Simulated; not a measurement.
input.yaml

```yaml
crystal:
  lattice:
    - [2.4967786788, 0.0, 0.0]
    - [-1.2483893394, 2.1622737635, 0.0]
    - [0.0, 0.0, 8.0590714405]
  atoms:
    - { symbol: Mn, position: [1.0, 1.0, 0.0] }
    - { symbol: Mn, position: [1.0, 0.0, 0.5] }
    - { symbol: Mn, position: [0.3333333333, 0.6666666667, 0.25] }
    - { symbol: Mn, position: [0.6666666667, 0.3333333333, 0.75] }
hamiltonian:
  xc: revpbe
  pseudopotentials:
    kind: paw
    paw:
      Mn: "pseudopotentials/Mn.paw"
basis:
  ecutwfc: 420
  fft_grid_basis: typed
kpoints:
  mp_grid: { grid: [19, 19, 5], shift: [0, 0, 0] }
magnetization:
  spin_polarized: false
scf:
  occupations: { method: fermi_dirac, width: 0.1 }
```

Terminal output

```
Engine: dft, x86_64-unknown-linux-gnu
Pseudopotentials: kind: paw
Pseudopotential: Mn, paw, valence charge 15, recommended cutoff 420 eV (normal) 
Functional definition: revPBE
  parameter kappa = 1.245
  parameter beta = 0.06672455060314922
  exchange = pbe_x(kappa = kappa, mu = beta*pi^2/3)
  correlation = pbe_c(beta = beta)
Crystal: 4 atoms, lattice volume = 43.509 Å³
Basis set: ecut = 420 eV, 825 PW (Γ)
Bands: 36, of which v1, the nominal top of the filled ones, is band 30 counted from 1 (29 counted from 0)
Symmetry: 24 space group operations
Space group: P63/mmc (ITA 194), of the structure as read, at distance tolerance 3.5e-5 Å
k-points: 120 of 1805
Non-local potential: Mn, projectors of the file, l = 0: 3, l = 1: 2, l = 2: 3, l = 3: 1
PAW form: soft (Blöchl's): semilocal exchange-correlation on the pseudo side does not see the compensation charge
PAW frozen core: Mn, regenerated for the run's functional, and the local potential with it (the file was generated under x = pbe(κ = 0.804, μ = 0.2195149727645171), c = pbe(β = 0.06672455060314922))
PAW one-centre angular grid: Mn, 590 points (default); XC on 64 Gauss nodes
Initial density: superposition of atomic densities (neutral atoms: chi_scale 0, normalization atom), corrected by the library's trained network
Initial wavefunctions: pseudopotential atomic-orbital guess
Functional: x = revpbe(κ = 1.245, μ = 0.2195149727645171), c = pbe(β = 0.06672455060314922)
SCF iter   1: F=—  HF=-15608.324744 eV  |F-HF|=—  |Δ(HF+E_count)|=         —  Δρ=1.06e-2  dr2=1.83e-2  ethr=1.77e-3  ⟨swp⟩=5.2  Hψ=28136  notcnv=0  defer=1
automatic band count: the SCF goes on with 42 bands, as 36 were too few: the levels above may hold too much charge
SCF iter   2: F=—  HF=-15608.323281 eV  |F-HF|=—  |Δ(HF+E_count)|=   1.46e-3  Δρ=4.95e-3  dr2=6.15e-3  ethr=3.04e-5  ⟨swp⟩=1.9  Hψ=6581  notcnv=0  defer=24
SCF iter   3: F=—  HF=-15608.323153 eV  |F-HF|=—  |Δ(HF+E_count)|=   1.28e-4  Δρ=2.21e-3  dr2=9.94e-4  ethr=1.02e-5  ⟨swp⟩=1.1  Hψ=4970  notcnv=0  defer=24
SCF iter   4: F=—  HF=-15608.323211 eV  |F-HF|=—  |Δ(HF+E_count)|=   5.78e-5  Δρ=7.57e-4  dr2=1.14e-4  ethr=1.66e-6  ⟨swp⟩=2.0  Hψ=7011  notcnv=0  defer=24
SCF iter   5: F=—  HF=-15608.323198 eV  |F-HF|=—  |Δ(HF+E_count)|=   1.35e-5  Δρ=7.69e-5  dr2=1.08e-6  ethr=1.89e-7  ⟨swp⟩=2.4  Hψ=6967  notcnv=0  defer=24
SCF iter   6: F=—  HF=-15608.323190 eV  |F-HF|=—  |Δ(HF+E_count)|=   7.49e-6  Δρ=1.88e-5  dr2=1.24e-7  ethr=1.67e-10  ⟨swp⟩=3.0  Hψ=12823  notcnv=0
SCF iter   7: F=-15608.323190 eV  HF=-15608.323190 eV  |F-HF|=3.98e-10  |Δ(HF+E_count)|=   7.36e-9  Δρ=1.41e-6  dr2=4.06e-10  ethr=1.67e-10  ⟨swp⟩=2.0  Hψ=9115  notcnv=0
SCF 1 converged in 7 iterations: F = -15608.323190 eV  dr2 = 4.06e-10
SCF converged after 7 iterations
Free energy (F): -15608.323190 eV
Harris-Foulkes:  -15608.323190 eV  (|F-HF|=3.98e-10)
Internal energy: -15608.144918 eV  (E = F + TS)
E sigma→0 (E₀):  -15608.234054 eV
Entropy (-TS):   -0.178273 eV (-44.568 meV/atom)
Fermi energy:    20.066080 eV
--- Per-component energies (eV) ---
  E_band       = -642.470771
  E_kinetic    = 1232.314733
  E_local      = -6295.711600  (includes V_loc(G=0)·N_el)
  E_nonlocal   = 942.822050
  E_hartree    = 2620.255346
  E_xc         = -463.001450
  E_vxc        = -592.861682  (∫ρ·V_xc dr)
  E_paw        = -5198.105736  (= ΣΔE_a)
  E_vpaw       = -1169.543717  (= ΣTr[D̂ρ^β])
  E_aug_tail   = -0.000034  (compensation charges beyond the density's cutoff)
  E_ewald      = -8446.576099
  E_core_change = -0.142127  (= ΣΔE_core)
  E_smearing   = -0.178273  (= −TS)
  E_closure    = -0.000000  (closes the sum)
  Σ components = -15608.323190   (vs F -15608.323190, Δ=0.00e0)
```

Run time: the run behind this (4 atoms in its input) took 2.8 s of wall time on 2 threads of Intel Xeon 6975P-C (Granite Rapids). The host was shared with other jobs. The program was a development build.
